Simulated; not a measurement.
CrN:

```
CELL_PARAMETERS angstrom
2.50869 0.00000 0.00000
0.00000 2.50869 0.00000
0.00000 0.00000 2.50869
ATOMIC_POSITIONS crystal
Cr 0.50000 0.50000 0.50000
N 0.00000 0.00000 0.00000
```

The cell was built by a generator and needn't be a form met in nature.

- Program: an electronic-structure code
- Task: relaxation of cell and atoms
- Functional: PBEsol0
- Potentials or basis: built-in PAW
- Cutoff: 420 eV (not typed: the program's choice for these potentials)
- k mesh: 6 × 6 × 6
- Occupations: fermi-dirac, width 0.05 eV
- Spin: collinear spin, ferromagnetic start
- Starting moments: [3.0, 0.0] μB

At the start: volume 7.89 Å³/atom.

How do energy, volume and symmetry change on relaxing?

It ends after 7 steps and the volume is 7.47 Å³/atom (-5.3 %); space group Pm-3m (No. 221, to 0.05 Å); moment 1.11 μB per cell.

The path:
```tsv
step	energy change (eV)	largest force (eV/Å)	volume (Å³)
1	0.0000	0.0000	15.79
2	-0.0433	0.0000	15.29
3	-0.0534	0.0000	14.92
4	-0.0533	0.0000	14.96
5	-0.0508	0.0000	14.96
6	-0.0508	0.0000	14.95
7	-0.0508	0.0000	14.95
```

Final structure:
```xyz
2
Lattice="2.4634 0.0000 0.0000 0.0000 2.4634 0.0000 0.0000 0.0000 2.4634" Properties=species:S:1:pos:R:3 pbc="T T T"
Cr    1.2317    1.2317    1.2317
N     0.0000    0.0000    0.0000
```

Caveat: the k mesh is coarse (spacing up to 0.42 Å⁻¹), so the values aren't converged, least of all with exact exchange; the magnetic or orbital state may not be the lowest; the plane-wave basis is chosen anew once the cell has moved, so the energies of steps on either side of that aren't comparable; the pressure holds a Pulay correction of +0.6 GPa for the finite cutoff; a cell with one magnetic atom can't hold antiferromagnetic order, which such compounds often take; the PAW data sets come from PBE, with cores solved anew for the run's functional, which leaves a small shift of forces and pressure.

Timing: the PBEsol0 cell relaxation behind this (2 atoms in its input) took 96 s of wall time on one NVIDIA H100 GPU, with 2 threads of AMD EPYC 7R13 (Zen 3). The host was shared with other jobs. The program was a development build.
